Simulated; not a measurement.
Theory: DFT PBE, scalar-relativistic, plane waves, PAW. Cutoff 420 eV, Γ-centred meshes of about 0.25 Å⁻¹ or finer for metals and 0.3 Å⁻¹ for insulators (2π included), Gaussian smearing. No spin polarisation.

Relaxed structures of Sn₂C, with energies over the first row. Coordination counts C atoms around Sn (those within 1.25 times the shortest such distance or 1.15 times the sum of covalent radii; the shortest distance is added where it is long for a bond; a slash parts the counts of unlike sites).

| # | form | sites | V (Å³/atom) | coordination | ΔE (meV/atom) |
| --- | --- | --- | --- | --- | --- |
| 1 | P6_3mc | Sn 2a, 2b; C 2a | 21.7 | Sn 1/3 | 0 |
| 2 | P3m1 | Sn 1a, 1c; C 1a | 21.8 | Sn 1/3 | 19 |

A further structure, relaxed alike:

```xyz
6
Lattice="3.4884 0.0000 0.0000 -1.7442 3.0210 0.0000 0.0000 0.0000 11.8858" Properties=species:S:1:pos:R:3 pbc="T T T"
Sn    0.0000    2.0140    1.8497
Sn    1.7442    1.0070   10.0361
Sn    1.7442    1.0070    4.5336
Sn    0.0000    2.0140    7.3522
C     0.0000    0.0000    0.6896
C     0.0000    0.0000   11.1962
```

**Question.** Where does it fall in the ranking, and at what energy?

**Answer.** It is the lowest, 159 meV/atom below row 1, with space group P-3m1 (No. 164) and 20.9 Å³/atom. Counting C atoms around Sn, this cell has Sn 3/3 from 4.3 Å and row 1 has Sn 1/3. This cell holds C–C pairs (shortest 1.38 Å); in row 1 the shortest C–C distance is 3.56 Å. Sn on its first site is surrounded by 3 C at 2.32 Å, 3 C at 3.24 Å and 9 Sn at 3.36–3.49 Å; Sn on its second site is surrounded by 12 Sn at 3.36–3.49 Å; C has 1 C at 1.38 Å and 3 Sn at 2.32 Å.

Even the lowest cell shown lies +0.60 eV/atom against the elements' standard structures at this level. The k mesh leaves some 4 meV/atom of noise in the energy of each metallic cell. Weakly bound directions are ill-defined at this level, which has no dispersion term (P6_3mc, P3m1), and this can change margins and order among such cells. With atoms moved at random, the further cell went lower on a coarse mesh, which no converged run confirmed. Other cells relaxed within their symmetry can be saddle points. Some types were kept out of the candidates beforehand, so the set may lack a known form.

Wall time of the runs, where recorded: PBE cell relaxation (3 runs, 3 to 6 atoms), 99 s to 2.8 min each on one thread; PBE phonon run, 6.3 min on 3 threads. They ran on Intel Xeon Platinum 8259CL (Skylake/Cascade Lake). Launch command of the longest: `dft run input.yaml --threads 3 --pin off --max-ram 7680MiB --backend cpu --events-out ev --progress --plain --runs-dir out`. The times give a sense of scale, and aren't a controlled comparison. The hosts were shared, so the times are rough. The program was a development build.
